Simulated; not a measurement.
**CuYO2: a single-point run**

The task is a single-point run on CuYO2. The structure is shown as the input types it. The cell is built on a prototype (ordering on rocksalt) and needn't be the phase found in nature.

Computed with an electronic-structure code (density functional or hybrid calculation with the settings of its input, plane waves (as first typed), unless a step's input says otherwise).

5 further runs of the same task are left out: 5 that didn't finish.

## (1) The starting structure

It takes space group R-3m (No. 166, trigonal). The conventional cell has a = 3.434 Å, b = 3.434 Å, c = 14.328 Å, α = 90.00°, β = 90.00°, γ = 120.00°. Cu (site symmetry -3m) has 6 O at 2.34 Å as nearest neighbours. Y (site symmetry -3m) is surrounded by 6 O at 2.29 Å. O (site symmetry 3m) has 3 Y at 2.29 Å and 3 Cu at 2.34 Å as nearest neighbours.

As a file:

```
Cu Y O
1.0
     1.71690    0.99126    4.77610
    -1.71690    0.99126    4.77610
     0.00000   -1.98251    4.77610
Cu Y O
1 1 2
Cartesian
  1.7169 0.9913 4.7761
  0.0000 0.0000 7.1641
  0.0000 0.0000 3.5287
  0.0000 0.0000 10.7996
```

## (2) Running it

Input file input.yaml:

```yaml
crystal:
  lattice:
    - [1.7169044214, 0.9912552298, 4.77609529]
    - [-1.7169044214, 0.9912552298, 4.77609529]
    - [0.0, -1.9825104597, 4.77609529]
  atoms:
    - { symbol: Cu, position: [1.0, 0.0, 0.0] }
    - { symbol: "Y", position: [0.5, 0.5, 0.5] }
    - { symbol: O, position: [0.2462751066, 0.2462751066, 0.2462751066] }
    - { symbol: O, position: [0.7537248934, 0.7537248934, 0.7537248934] }
kpoints:
  mp_grid: { grid: [6, 6, 6] }
hamiltonian:
  xc: pbe
scf:
  occupations: { method: cold, width: 1.5 }
  n_extra_bands: 5
output:
  forces: true
  stress: true
  eigenvalues: true
```

Launch:

```sh
> dft run input.yaml --threads 4 --pin off --max-ram 3686MiB --backend cpu --events-out ev --progress --plain --runs-dir out
```

Q: Will this input give a usable result? If not, why, and what should change?

The run converged and reported no error. Convergence says nothing about whether the input makes sense.

The suspect setting: scf.occupations.method is cold; scf.occupations.width is 1.5. Occupations are smeared over electronvolts, wider than many features of the bands.

To check: delete scf.occupations.width (the default then holds) and set scf.occupations.method to fixed.

Run times: of two timed runs behind this (inputs of 4 atoms), the shorter took 0.85 s of wall time and the longer 1.2 s, on 4 threads (processor not recorded). Of these: PBE single point, 1.2 s. The program was a development build.
